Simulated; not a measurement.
This is a relaxation of cell and atoms with a PAW code on an 8-atom cell of Sn₃GeO₄ built on the litharge structure (relaxed group Pmm2); the level of theory is r2SCAN+rVV10. The starting cell comes from a relaxation with PBE-D3(BJ).

The input:
```yaml
crystal:
  lattice:
    - [3.8812389904, 0.0, 0.0]
    - [0.0, 7.346385793, 0.0]
    - [0.0, 0.0, 4.6753360239]
  atoms:
    - { symbol: Sn, position: [0.5, 0.7565622655, 0.7522708489] }
    - { symbol: Ge, position: [0.0, 0.0, 0.2204300392] }
    - { symbol: O, position: [0.5, 0.0, 0.0284799425] }
    - { symbol: O, position: [0.0, 0.7621828304, -0.0044808047] }
    - { symbol: Sn, position: [0.5, 0.2434377345, 0.7522708489] }
    - { symbol: Sn, position: [0.0, 0.5, 0.2499801604] }
    - { symbol: O, position: [0.5, 0.5, 0.0055297696] }
    - { symbol: O, position: [0.0, 0.2378171696, -0.0044808047] }
kpoints:
  mp_grid: { grid: [6, 4, 6] }
hamiltonian:
  xc: r2scan
  dispersion: rvv10
scf:
  occupations: { method: fermi_dirac, width: 0.02 }
relax:
  f_tol: 0.005
  cell: {}
```

Run as `dft run input.yaml --threads 2 --pin off --max-ram 29491MiB --backend cpu --events-out ev --progress --plain --runs-dir out`. It took 4.3 min on 2 threads of AMD EPYC 7R13 Processor (Zen 3), on a shared host, load about 0.9 per core; peak host memory 0.99 GiB.

Output, abridged:
```
Functional definition: r2SCAN+rVV10
Crystal: 8 atoms, lattice volume = 133.308 Å³
Basis set: ecut = 500 eV, 3389 PW (Γ)
Bands: 48, of which v1, the nominal top of the filled ones, is band 40 counted from 1 (39 counted from 0)
Symmetry: 4 space group operations
Space group: Pmm2 (ITA 25)
k-points: 48 of 144 (time reversal used)
rVV10 density: all electrons in the spheres
SCF 1 converged in 8 iterations: F = -24684.994345 eV  dr2 = 9.95e-8
relax step 1: F+E_penalty+E_count = -24684.99434530 eV  max|allowed force component| = 5.153e-1 eV/Å  Δτ_max = 0.0000 Å  P = -3.302 GPa  Ω = 133.308 Å³
SCF 2 converged in 7 iterations: F = -24685.037208 eV  dr2 = 5.66e-7
relax step 2: F+E_penalty+E_count = -24685.03720838 eV  max|allowed force component| = 2.684e-1 eV/Å  Δτ_max = 0.0323 Å  P = +0.076 GPa  Ω = 131.710 Å³
SCF 3 converged in 7 iterations: F = -24685.041795 eV  dr2 = 7.26e-8
relax step 3: F+E_penalty+E_count = -24685.04179472 eV  max|allowed force component| = 1.576e-1 eV/Å  Δτ_max = 0.0354 Å  P = +0.275 GPa  Ω = 129.186 Å³
SCF 4 converged in 6 iterations: F = -24685.044390 eV  dr2 = 4.16e-7
relax step 4: F+E_penalty+E_count = -24685.04438967 eV  max|allowed force component| = 5.327e-2 eV/Å  Δτ_max = 0.0122 Å  P = -0.074 GPa  Ω = 130.538 Å³
SCF 5 converged in 4 iterations: F = -24685.044616 eV  dr2 = 1.04e-7
relax step 5: F+E_penalty+E_count = -24685.04461558 eV  max|allowed force component| = 3.061e-2 eV/Å  Δτ_max = 0.0017 Å  P = -0.033 GPa  Ω = 130.542 Å³
SCF 6 converged in 6 iterations: F = -24685.044863 eV  dr2 = 1.52e-8
relax step 6: F+E_penalty+E_count = -24685.04486258 eV  max|allowed force component| = 3.905e-3 eV/Å  Δτ_max = 0.0043 Å  P = +0.001 GPa  Ω = 130.499 Å³
SCF 7 converged in 7 iterations: F = -24685.044945 eV  dr2 = 4.54e-10
relax step 7: F+E_penalty+E_count = -24685.04494473 eV  max|allowed force component| = 7.748e-3 eV/Å  Δτ_max = 0.0029 Å  P = +0.022 GPa  Ω = 130.365 Å³
SCF 8 converged in 5 iterations: F = -24685.044964 eV  dr2 = 8.11e-9
relax step 8: F+E_penalty+E_count = -24685.04496357 eV  max|allowed force component| = 5.895e-3 eV/Å  Δτ_max = 0.0009 Å  P = +0.009 GPa  Ω = 130.432 Å³
SCF 9 converged in 7 iterations: F = -24685.044974 eV  dr2 = 6.87e-10
relax step 9: F+E_penalty+E_count = -24685.04497428 eV  max|allowed force component| = 1.659e-3 eV/Å  Δτ_max = 0.0025 Å  P = +0.005 GPa  Ω = 130.503 Å³
SCF 10 converged in 5 iterations: F = -24685.044048 eV  dr2 = 5.41e-11
relax step 10: F+E_penalty+E_count = -24685.04404797 eV  max|allowed force component| = 1.834e-3 eV/Å  Δτ_max = 0.0000 Å  P = +0.009 GPa  Ω = 130.503 Å³  (SCF on a basis re-selected at this cell)
SCF converged after 5 iterations
Free energy (F): -24685.044048 eV
Internal energy: -24685.044038 eV  (E = F + TS)
E sigma→0 (E₀):  -24685.044043 eV
Entropy (-TS):   -0.000010 eV (-0.001 meV/atom)
Fermi energy:    10.121885 eV
--- Forces (eV/Å), atoms counted from 1 ---
  atom   1  Sn      0.00000      0.00079    -0.00081
  atom   2  Ge      0.00000      0.00000      0.00050
  atom   3  O       0.00000      0.00000    -0.00053
  atom   4  O       0.00000      0.00029      0.00003
  atom   5  Sn      0.00000    -0.00079    -0.00081
  atom   6  Sn      0.00000      0.00000      0.00184
  atom   7  O       0.00000      0.00000    -0.00023
  atom   8  O       0.00000    -0.00029      0.00003
--- Stress (GPa, compression-positive) ---
        0.013017       0.000000       0.000000
        0.000000       0.003446       0.000000
        0.000000       0.000000       0.009908
  P = ⅓ Tr σ = 0.0088 GPa (0.088 kbar)
--- Relaxed structure (9 steps of the walk, 9 accepted, 1 SCFs on fresh bases) ---
  F+E_penalty+E_count = -24685.04404797 eV   max|allowed force component| = 1.834e-3 eV/Å
  cell:  # Å, volume = 130.5026 Å³
    - [3.855707, 0.000000, 0.000000]
    - [0.000000, 7.217821, 0.000000]
    - [0.000000, 0.000000, 4.689311]
  atoms:
    - { symbol: Sn, position: [0.500000, 0.755985, 0.755553] }
    - { symbol: Ge, position: [0.000000, 0.000000, 0.216459] }
    - { symbol: O, position: [0.500000, 0.000000, 0.028013] }
    - { symbol: O, position: [0.000000, 0.762421, -0.006077] }
    - { symbol: Sn, position: [0.500000, 0.244015, 0.755553] }
    - { symbol: Sn, position: [0.000000, 0.500000, 0.248209] }
    - { symbol: O, position: [0.500000, 0.500000, 0.008368] }
    - { symbol: O, position: [0.000000, 0.237579, -0.006077] }
```

The walk took 9 steps and changed the volume by -2.1 %. The last SCF, on a fresh basis, lies 6.2 meV an atom below the first. Final cell: the symmetry is Pmm2 (No. 25, orthorhombic); conventional cell a = 3.856 Å, b = 7.218 Å, c = 4.689 Å, 16.31 Å³ an atom. Sn has 4 O at 2.18–2.23 Å; Ge has 4 O at 2.01–2.12 Å; O has 2 Ge at 2.12 Å and 2 Sn at 2.18 Å; O has 1 Ge at 2.01 Å and 3 Sn at 2.23–2.24 Å; Sn has 4 O at 2.23–2.24 Å; O has 4 Sn at 2.20–2.23 Å.

Values at 0 K without nuclear motion; spin polarisation is off, and the phase may be a hypothetical one.
